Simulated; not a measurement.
NaCl under compression: one row to predict

It was reached by relaxing an invented guess, and it needn't be the stable form of this composition.

These are results of DFT PBE, scalar-relativistic, plane waves, PAW, not measurements. Plane waves to 420 eV, a 6×6×4 mesh through Γ for the 4-atom cell and 0.02 eV Gaussian smearing; no spin polarisation.

```
Na Cl
1.0
     4.78504    0.00000    0.00000
    -2.39252    4.14396    0.00000
     0.00000    0.00000    5.65650
Na Cl
2 2
Direct
  0.33333 0.66667 0.75000
  0.66667 0.33333 0.25000
  0.33333 0.66667 0.25000
  0.66667 0.33333 0.75000
```

The cell was set to several volumes, with shape and atoms relaxed at each where symmetry leaves them free. Pressure is positive in compression, and energies count from the lowest row.

| row | V (Å³/atom) | P (GPa) | ΔE (meV/atom) | gap on mesh (eV) |
| --- | --- | --- | --- | --- |
| 1 | 24.676 | 3.17 | 29.2 | 5.03 |
| 2 | 25.517 | 2.16 | 15.3 | 4.95 |
| 3 | 26.358 | ? | ? | ? |
| 4 | 27.199 | 0.59 | 1.4 | 4.81 |
| 5 | 28.041 | -0.03 | 0.0 | 4.74 |
| 6 | 28.882 | -0.54 | 1.5 | 4.67 |
| 7 | 29.723 | -0.98 | 5.6 | 4.61 |
| 8 | 30.845 | -1.45 | 14.1 | 4.54 |

Task: Find B = −V·ΔP/ΔV from rows 4 and 6 and from rows 1 and 2, and from the two its slope B′ and its value B0 at zero pressure.

Result: Rows 4 and 6 give −(27.199 + 28.882)/2 × (-0.54 − (0.59))/(28.882 − 27.199) = 18.8 GPa at a mean pressure of 0.02 GPa. Rows 1 and 2 give −(24.676 + 25.517)/2 × (2.16 − (3.17))/(25.517 − 24.676) = 30.1 GPa at a mean pressure of 2.67 GPa. So B′ = (30.1 − 18.8)/(2.67 − (0.02)) = 4.26 and B0 = 18.8 − 4.26 × (0.02) = 18.7 GPa. A third-order Birch–Murnaghan fit to all the energies gives B0 = 18.7 GPa and B′ = 4.6.

Task: Estimate the pressure and energy of row 3.

Result: From row 5, V0 = 28.041 × (1 + (-0.03)/18.7) = 27.996 Å³/atom. Murnaghan's form P = (B0/B′)·[(V0/V)^B′ − 1] gives (18.7/4.26) × [(27.996/26.358)^4.26 − 1] = 1.29 GPa; the computed pressure is 1.31 GPa, so the estimate is off by -0.02 GPa. The work of compression from row 4, with the mean of the two pressures, gives ΔE = 1.4 + (1.29 + 0.59)/2 × (27.199 − 26.358)/160.2 × 1000 = 6.3 meV/atom (1 eV/Å³ = 160.2 GPa); the computed value is 6.3 meV/atom.

Task: Fit the gap against pressure through the other rows and estimate it at the computed pressure of row 3.

Result: Over the 7 rows the mean pressure is 0.4171 GPa and the mean gap is 4.764 eV. The sums of products of deviations are S_xx = 17.2 and S_xy = 1.798, so the slope is 1.798/17.2 = 0.1045 (r = 0.99, rms misfit 0.02 eV). At 1.31 GPa the line gives 4.764 + (0.1045) × (1.31 − 0.4171) = 4.86 eV. The computed value is 4.88 eV, so the line is off by -0.02 eV, no more than the largest miss among the fitted rows (0.03 eV).

Kohn–Sham gaps at this level usually fall short of measured ones. All volumes keep the k mesh of the relaxed cell. Symmetry constrained the relaxation, so the result can be a saddle point.

Wall time of the runs with 4 atoms in the input, where recorded: PBE fixed-volume relaxation (7 runs), 4.8 to 12 s each; PBE cell relaxation, 35 s. They ran on one thread of Intel Xeon 6975P-C (Granite Rapids). Launch command: `dft run input.yaml --threads 1 --pin off --max-ram 2048MiB --backend cpu --events-out ev --progress --plain --runs-dir out`. Each time covers all that its run computed. The hosts were shared, and the program was a development build.
